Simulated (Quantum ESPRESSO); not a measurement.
# CdS (Hawleyite): zone-centre phonons, part 4 of 5

Which modes does CdS (Hawleyite) have at the zone centre?

Quantum ESPRESSO 7.5; DFT PBE, scalar-relativistic, plane waves, GBRV ultrasoft pseudopotentials.

So far. Step 6 (Modes with the sum rule): The rule moves no optical mode by more than 0.1 cm⁻¹. Step 8 (Modes along a direction of q (1 0 0)): The field moves one mode, from 221 to 278 cm⁻¹; the others stay.

## Step 10: Zone-centre response, volume × 0.94

It starts from a fresh copy of the ground state of step 9.

Input file ph.in:

```
phonons
 &inputph
    prefix='x',
    outdir='./tmp',
    fildyn='s.dyn',
    tr2_ph=1.0d-18,
    epsil=.true.,
 /
0.000000000000 0.000000000000 0.000000000000
```

Launch:

```console
$ OMP_NUM_THREADS=1 mpirun -n 4 ph.x -nk 4 -in ph.in > ph.out
```

What it wrote:

```text
[banners, grids, parts of the stress and lines that vanish by symmetry left out]
[banner, memory and clock lines left out]
Program PHONON v.7.5

     ./tmp/x.save/

     IMPORTANT: XC functional enforced from input :
     Exchange-correlation= PBE
                           (   1   4   3   4   0   0   0)
     Any further DFT definition will be discarded
     Please, verify this is what you really want

     G-vector sticks info

     negative rho (up, down):  2.189E-02 0.000E+00
     Reading collected, re-writing distributed wavefunctions in ./tmp/

     Number and degeneracy of irreps per q-point
       N         xq(1)         xq(2)         xq(3)   N irreps
       1   0.000000000   0.000000000   0.000000000       2
        3   3

     Calculation of q =    0.0000000   0.0000000   0.0000000

     phonons

     bravais-lattice index     =            2
     lattice parameter (alat)  =      10.9421  a.u.
     unit-cell volume          =     327.5224 (a.u.)^3
     number of atoms/cell      =            2
     number of atomic types    =            2
     kinetic-energy cut-off    =      50.0000  Ry
     charge density cut-off    =     400.0000  Ry
     convergence threshold     =      1.0E-18
     beta                      =       0.7000
     number of iterations used =            4
     Exchange-correlation= PBE
                           (   1   4   3   4   0   0   0)

     celldm(1)=   10.94209  celldm(2)=    0.00000  celldm(3)=    0.00000
     celldm(4)=    0.00000  celldm(5)=    0.00000  celldm(6)=    0.00000

     crystal axes: (cart. coord. in units of alat)
               a(1) = ( -0.5000  0.0000  0.5000 )
               a(2) = (  0.0000  0.5000  0.5000 )
               a(3) = ( -0.5000  0.5000  0.0000 )

     reciprocal axes: (cart. coord. in units 2 pi/alat)
               b(1) = ( -1.0000 -1.0000  1.0000 )
               b(2) = (  1.0000  1.0000  1.0000 )
               b(3) = ( -1.0000  1.0000 -1.0000 )

     Atoms inside the unit cell:

     Cartesian axes

     site n.  atom      mass           positions (alat units)
        1  Cd    112.4140   tau(    1) = (    0.00000    0.00000    0.00000  )
        2  S      32.0600   tau(    2) = (   -0.25000    0.25000    0.25000  )

     Computing dynamical matrix for
                    q = (   0.0000000   0.0000000   0.0000000 )

     25 Sym.Ops. (with q -> -q+G )

     G cutoff = 1213.1121  (  44375 G-vectors)     FFT grid: ( 50, 50, 50)
     G cutoff =  606.5560  (  15593 G-vectors)  smooth grid: ( 36, 36, 36)
     number of k points=    29
                       cart. coord. in units 2pi/alat
        k(    1) = (   0.0000000   0.0000000   0.0000000), wk =   0.0039062
        k(    2) = (  -0.1250000   0.1250000  -0.1250000), wk =   0.0312500
        k(    3) = (  -0.2500000   0.2500000  -0.2500000), wk =   0.0312500
        [... further k-points left out ...]

     PseudoPot. # 1 for Cd read from file:
     ./pseudo/Cd.upf
     Pseudo is Ultrasoft + core correction, Zval = 12.0
     Using radial grid of  889 points,  6 beta functions with:
                l(1) =   0
                l(2) =   0
                l(3) =   1
                l(4) =   1
                l(5) =   2
                l(6) =   2
     Q(r) pseudized with  6 coefficients,  rinner =    1.000   1.000   1.000
                                                       1.000   1.000

     PseudoPot. # 2 for S  read from file:
     ./pseudo/S.upf
     Pseudo is Ultrasoft + core correction, Zval =  6.0
     Using radial grid of  907 points,  6 beta functions with:
                l(1) =   0
                l(2) =   0
                l(3) =   1
                l(4) =   1
                l(5) =   2
                l(6) =   2
     Q(r) pseudized with  8 coefficients,  rinner =    1.300   1.300   1.300
                                                       1.300   1.300

     Mode symmetry, T_d (-43m)  point group:

     Electric field:
     Dielectric constant
     Born effective charges as d Force / d E

     Atomic displacements:
     There are    2 irreducible representations

     Representation     1      3 modes -  To be done

     Representation     2      3 modes -  To be done

     Alpha used in Ewald sum =   2.8000

     negative rho (up, down):  2.189E-02 0.000E+00

     Electric Fields Calculation

      iter #   1   av.it.:   6.8
      thresh= 1.000E-02 alpha_mix =  0.700 |ddv_scf|^2 =  4.731E-08

      iter #   2   av.it.:  15.4
      thresh= 2.175E-05 alpha_mix =  0.700 |ddv_scf|^2 =  5.934E-09

      iter #   3   av.it.:  14.8
      thresh= 7.704E-06 alpha_mix =  0.700 |ddv_scf|^2 =  2.648E-10

      iter #   4   av.it.:  14.7
      thresh= 1.627E-06 alpha_mix =  0.700 |ddv_scf|^2 =  8.267E-12

      iter #   5   av.it.:  15.0
      thresh= 2.875E-07 alpha_mix =  0.700 |ddv_scf|^2 =  3.183E-13

      iter #   6   av.it.:  15.3
      thresh= 5.642E-08 alpha_mix =  0.700 |ddv_scf|^2 =  3.649E-15

      iter #   7   av.it.:  15.0
      thresh= 6.041E-09 alpha_mix =  0.700 |ddv_scf|^2 =  1.948E-16

      iter #   8   av.it.:  14.8
      thresh= 1.396E-09 alpha_mix =  0.700 |ddv_scf|^2 =  2.351E-18

      iter #   9   av.it.:  15.1
      thresh= 1.533E-10 alpha_mix =  0.700 |ddv_scf|^2 =  4.848E-20

     End of electric fields calculation

          Dielectric constant in cartesian axis

          (       6.564712685      -0.000000000       0.000000000 )
          (      -0.000000000       6.564712685       0.000000000 )
          (      -0.000000000      -0.000000000       6.564712685 )

          Effective charges (d Force / dE) in cartesian axis without acoustic sum rule applied (asr)

           atom    1  Cd    Mean Z*:        2.17160
      Ex  (        2.17160        0.00000        0.00000 )
      Ey  (        0.00000        2.17160        0.00000 )
      Ez  (        0.00000        0.00000        2.17160 )
           atom    2  S     Mean Z*:       -2.18709
      Ex  (       -2.18709        0.00000        0.00000 )
      Ey  (        0.00000       -2.18709       -0.00000 )
      Ez  (        0.00000        0.00000       -2.18709 )

          Effective charges Sum: Mean:       -0.01549
             -0.01549        0.00000        0.00000
              0.00000       -0.01549        0.00000
              0.00000       -0.00000       -0.01549

          Effective charges (d Force / dE) in cartesian axis with asr applied:
           atom    1  Cd    Mean Z*:        2.17934
      E*x (        2.17934       -0.00000       -0.00000 )
      E*y (       -0.00000        2.17934        0.00000 )
      E*z (       -0.00000        0.00000        2.17934 )
           atom    2  S     Mean Z*:       -2.17934
      E*x (       -2.17934        0.00000        0.00000 )
      E*y (        0.00000       -2.17934       -0.00000 )
      E*z (        0.00000        0.00000       -2.17934 )

     Representation #   1 modes #   1   2   3

     Self-consistent Calculation

      iter #   1   av.it.:   6.1
      thresh= 1.000E-02 alpha_mix =  0.700 |ddv_scf|^2 =  8.760E-08

      iter #   2   av.it.:  15.6
      thresh= 2.960E-05 alpha_mix =  0.700 |ddv_scf|^2 =  1.123E-08

      iter #   3   av.it.:  15.2
      thresh= 1.060E-05 alpha_mix =  0.700 |ddv_scf|^2 =  1.450E-10

      iter #   4   av.it.:  15.2
      thresh= 1.204E-06 alpha_mix =  0.700 |ddv_scf|^2 =  3.741E-12

      iter #   5   av.it.:  15.3
      thresh= 1.934E-07 alpha_mix =  0.700 |ddv_scf|^2 =  5.585E-14

[...]
End of self-consistent calculation

     Convergence has been achieved

     Representation #   2 modes #   4   5   6

     Self-consistent Calculation

[...]
iter #   3   av.it.:  15.4
      thresh= 3.302E-05 alpha_mix =  0.700 |ddv_scf|^2 =  2.079E-10

      iter #   4   av.it.:  16.0
      thresh= 1.442E-06 alpha_mix =  0.700 |ddv_scf|^2 =  1.274E-11

      iter #   5   av.it.:  15.9
      thresh= 3.569E-07 alpha_mix =  0.700 |ddv_scf|^2 =  2.242E-13

      iter #   6   av.it.:  15.7
      thresh= 4.735E-08 alpha_mix =  0.700 |ddv_scf|^2 =  2.107E-15

      iter #   7   av.it.:  15.4
      thresh= 4.590E-09 alpha_mix =  0.700 |ddv_scf|^2 =  1.506E-16

      iter #   8   av.it.:  15.3
      thresh= 1.227E-09 alpha_mix =  0.700 |ddv_scf|^2 =  1.779E-18

      iter #   9   av.it.:  15.9
      thresh= 1.334E-10 alpha_mix =  0.700 |ddv_scf|^2 =  3.567E-20

     End of self-consistent calculation

     Convergence has been achieved

     Number of q in the star =    1
     List of q in the star:
          1   0.000000000   0.000000000   0.000000000

          Dielectric constant in cartesian axis

          (       6.564712685      -0.000000000       0.000000000 )
          (      -0.000000000       6.564712685       0.000000000 )
          (      -0.000000000      -0.000000000       6.564712685 )

          Effective charges (d Force / dE) in cartesian axis without acoustic sum rule applied (asr)

           atom    1  Cd    Mean Z*:        2.17160
      Ex  (        2.17160        0.00000        0.00000 )
      Ey  (        0.00000        2.17160        0.00000 )
      Ez  (        0.00000        0.00000        2.17160 )
           atom    2  S     Mean Z*:       -2.18709
      Ex  (       -2.18709        0.00000        0.00000 )
      Ey  (        0.00000       -2.18709       -0.00000 )
      Ez  (        0.00000        0.00000       -2.18709 )

          Effective charges Sum: Mean:       -0.01549
             -0.01549        0.00000        0.00000
              0.00000       -0.01549        0.00000
              0.00000       -0.00000       -0.01549

          Effective charges (d Force / dE) in cartesian axis with asr applied:
           atom    1  Cd    Mean Z*:        2.17934
      E*x (        2.17934       -0.00000       -0.00000 )
      E*y (       -0.00000        2.17934        0.00000 )
      E*z (       -0.00000        0.00000        2.17934 )
           atom    2  S     Mean Z*:       -2.17934
      E*x (       -2.17934        0.00000        0.00000 )
      E*y (        0.00000       -2.17934       -0.00000 )
      E*z (        0.00000        0.00000       -2.17934 )

     Diagonalizing the dynamical matrix

     q = (    0.000000000   0.000000000   0.000000000 )

 **************************************************************************
     freq (    1) =      -0.042304 [THz] =      -1.411096 [cm-1]
     freq (    2) =      -0.042304 [THz] =      -1.411096 [cm-1]
     freq (    3) =      -0.042304 [THz] =      -1.411096 [cm-1]
     freq (    4) =       7.421925 [THz] =     247.568772 [cm-1]
     freq (    5) =       7.421925 [THz] =     247.568772 [cm-1]
     freq (    6) =       7.421925 [THz] =     247.568772 [cm-1]
 **************************************************************************

     Mode symmetry, T_d (-43m)  point group:

     freq (   1-   3) =         -1.4  [cm-1]   --> T_2  G_15 P_4   I+R
     freq (   4-   6) =        247.6  [cm-1]   --> T_2  G_15 P_4   I+R
```

The job ended after 1.7 min (4 MPI ranks of Intel Xeon Platinum 8375C at 2.90GHz (Ice Lake), shared host; 6.9 min of CPU time).

Read from the output:

```
miss of the charge sum rule                                       : 0.01549 e
largest acoustic frequency at the zone centre before the sum rule : -1.41 cm⁻¹
highest optical zone-centre mode (no LO-TO term)                  : 247.6 cm⁻¹
lowest optical zone-centre mode                                   : 247.6 cm⁻¹
mean high-frequency dielectric constant                           : 6.565
largest Born charge in size (third of the trace)                  : 2.187 e
```

Born charge (rows field, columns displacement), before the sum rule (e), principal values of the symmetric part by kind of site:

| atom | atoms with these values | low | middle | high | mean |
| --- | --- | --- | --- | --- | --- |
| Cd1 | 1 | 2.17 | 2.17 | 2.17 | 2.17 |
| S2 | 1 | -2.19 | -2.19 | -2.19 | -2.19 |

In full for Cd1:

```
2.17 0.00 0.00
0.00 2.17 0.00
0.00 0.00 2.17
```

High-frequency dielectric tensor:

```
6.56 0.00 0.00
0.00 6.56 0.00
0.00 0.00 6.56
```

The highest optical mode without the LO-TO term lies at 247.6 cm⁻¹.

## Step 11: Self-consistent run for the response, volume × 0.97

Input file scf.in:

```
 &control
    calculation='scf',
    prefix='x',
    outdir='./tmp',
    pseudo_dir='./pseudo',
    tprnfor=.true.,
    tstress=.true.,
 /
 &system
    ibrav=2,
    celldm(1)=11.05727972,
    nat=2,
    ntyp=2,
    ecutwfc=50.0,
    ecutrho=400.0,
    occupations='fixed',
    nbnd=11,
 /
 &electrons
    conv_thr=1.0d-12,
    mixing_beta=0.7,
    electron_maxstep=100,
 /
ATOMIC_SPECIES
 Cd    112.4140  Cd.upf
 S      32.0600  S.upf
ATOMIC_POSITIONS crystal
 Cd     0.000000000   0.000000000   0.000000000
 S      0.250000000   0.250000000   0.250000000
K_POINTS automatic
 8 8 8 0 0 0
```

Launch:

```console
$ OMP_NUM_THREADS=1 mpirun -n 4 pw.x -nk 4 -in scf.in > scf.out
```

What it wrote:

```text
[banners, grids, parts of the stress and lines that vanish by symmetry left out]
[banner, memory and clock lines left out]
Program PWSCF v.7.5

[...]
kinetic-energy cutoff     =      50.0000  Ry
     charge density cutoff     =     400.0000  Ry
     scf convergence threshold =      1.0E-12
[...]
Exchange-correlation=  SLA  PW   PBX  PBC
                           (   1   4   3   4   0   0   0)
[...]
24 Sym. Ops. (no inversion) found
[...]
number of k points=    29
[...]
End of self-consistent calculation
[...]
highest occupied, lowest unoccupied level (ev):     5.5095    6.6036
!    total energy              =    -138.91631558 Ry
[...]
convergence has been achieved in  13 iterations
[...]
atom    1 type  1   force =     0.00000000    0.00000000    0.00000000
     atom    2 type  2   force =     0.00000000    0.00000000    0.00000000
     Total force =     0.000000     Total SCF correction =     0.000000
[...]
total   stress  (Ry/bohr**3)                   (kbar)     P=       21.66
[...]
XML data file, charge density, pseudopotentials, collected wavefunctions
```

Run time: 10 s. Hardware: 4 MPI ranks; 40 s of CPU time.

Numbers from this step:

- volume per atom: 25.04 Å³
- pressure: 2.166 GPa
- gap on the k-mesh: 1.094 eV

## Step 12: Linear response at Γ, volume × 0.97

It starts from a fresh copy of the ground state of step 11.

ph.in is that of step 10.

Launch:

```console
$ OMP_NUM_THREADS=1 mpirun -n 4 ph.x -nk 4 -in ph.in > ph.out
```

What it wrote:

```text
[banners, grids, parts of the stress and lines that vanish by symmetry left out]
[banner, memory and clock lines left out]
Program PHONON v.7.5

[...]
Exchange-correlation= PBE
                           (   1   4   3   4   0   0   0)
[...]
kinetic-energy cut-off    =      50.0000  Ry
     charge density cut-off    =     400.0000  Ry
     convergence threshold     =      1.0E-18
[...]
Exchange-correlation= PBE
                           (   1   4   3   4   0   0   0)
[...]
q = (   0.0000000   0.0000000   0.0000000 )
     25 Sym.Ops. (with q -> -q+G )
     G cutoff = 1238.7876  (  45671 G-vectors)     FFT grid: ( 50, 50, 50)
     G cutoff =  619.3938  (  16265 G-vectors)  smooth grid: ( 36, 36, 36)
     number of k points=    29
[...]
Mode symmetry, T_d (-43m)  point group:
[...]
Dielectric constant
[...]
End of electric fields calculation
          Dielectric constant in cartesian axis
[...]
Ey  (        0.00000        2.21020       -0.00000 )
      Ez  (        0.00000       -0.00000        2.21020 )
           atom    2  S     Mean Z*:       -2.22629
      Ex  (       -2.22629        0.00000        0.00000 )
      Ey  (       -0.00000       -2.22629        0.00000 )
      Ez  (       -0.00000        0.00000       -2.22629 )
          Effective charges Sum: Mean:       -0.01609
[...]
Effective charges (d Force / dE) in cartesian axis with asr applied:
           atom    1  Cd    Mean Z*:        2.21824
[...]
atom    2  S     Mean Z*:       -2.21824
[...]
q = (    0.000000000   0.000000000   0.000000000 )
[...]
freq (    1) =      -0.047103 [THz] =      -1.571178 [cm-1]
     freq (    2) =      -0.047103 [THz] =      -1.571178 [cm-1]
     freq (    3) =      -0.047103 [THz] =      -1.571178 [cm-1]
     freq (    4) =       7.018295 [THz] =     234.105130 [cm-1]
     freq (    5) =       7.018295 [THz] =     234.105130 [cm-1]
     freq (    6) =       7.018295 [THz] =     234.105130 [cm-1]
[...]
Mode symmetry, T_d (-43m)  point group:
     freq (   1-   3) =         -1.6  [cm-1]   --> T_2  G_15 P_4   I+R
     freq (   4-   6) =        234.1  [cm-1]   --> T_2  G_15 P_4   I+R
```

Wall time 1.8 min (4 MPI ranks).

This step gave:

```yaml
miss_of_the_charge_sum_rule: 0.01609 e
largest_acoustic_frequency_at_the_zone_centre_before_the_sum_rule: -1.57 cm⁻¹
highest_optical_zone_centre_mode_no_lo_to_term: 234.1 cm⁻¹
lowest_optical_zone_centre_mode: 234.1 cm⁻¹
mean_high_frequency_dielectric_constant: 6.674
largest_born_charge_in_size_third_of_the_trace: 2.226 e
```

Born charge (rows field, columns displacement), before the sum rule (e), principal values of the symmetric part by kind of site:

| atom | atoms with these values | low | middle | high | mean |
| --- | --- | --- | --- | --- | --- |
| Cd1 | 1 | 2.21 | 2.21 | 2.21 | 2.21 |
| S2 | 1 | -2.23 | -2.23 | -2.23 | -2.23 |

In full for S2:

```
-2.23  0.00  0.00
 0.00 -2.23  0.00
 0.00  0.00 -2.23
```

The highest optical mode without the LO-TO term lies at 234.1 cm⁻¹, -13.5 from the run before.

## Step 13: Ground state, volume × 1.03

Changes to scf.in since step 11:

```diff
@@ -10,3 +10,3 @@
     ibrav=2,
-    celldm(1)=11.05727972,
+    celldm(1)=11.28071931,
     nat=2,
```

Launch:

```console
$ OMP_NUM_THREADS=1 mpirun -n 4 pw.x -nk 4 -in scf.in > scf.out
```

What it wrote:

```text
[banners, grids, parts of the stress and lines that vanish by symmetry left out]
[banner, memory and clock lines left out]
Program PWSCF v.7.5

[...]
kinetic-energy cutoff     =      50.0000  Ry
     charge density cutoff     =     400.0000  Ry
     scf convergence threshold =      1.0E-12
[...]
Exchange-correlation=  SLA  PW   PBX  PBC
                           (   1   4   3   4   0   0   0)
[...]
24 Sym. Ops. (no inversion) found
[...]
number of k points=    29
[...]
End of self-consistent calculation
[...]
highest occupied, lowest unoccupied level (ev):     4.7729    5.7383
!    total energy              =    -138.91739020 Ry
[...]
convergence has been achieved in  13 iterations
[...]
atom    1 type  1   force =     0.00000000    0.00000000    0.00000000
     atom    2 type  2   force =     0.00000000    0.00000000    0.00000000
     Total force =     0.000000     Total SCF correction =     0.000000
[...]
total   stress  (Ry/bohr**3)                   (kbar)     P=      -12.22
[...]
XML data file, charge density, pseudopotentials, collected wavefunctions
```

It took 8.8 s on 4 MPI ranks.

Numbers from this step:

* volume per atom: 26.59 Å³
* pressure: -1.222 GPa
* gap on the k-mesh: 0.9654 eV

[end of part 4 of 5]

[Host names and launcher messages were left out of these logs when they were recorded.]

[Logs are printed without paths, hosts, clocks, repeated set-up lines and the standing remarks that a program may print on its own settings, such as how far it seeks lower states.]

[Hosts, paths, dates, database ids (printed as entryN), source tags and the programs' standing remarks are cut or masked in the printed files.]
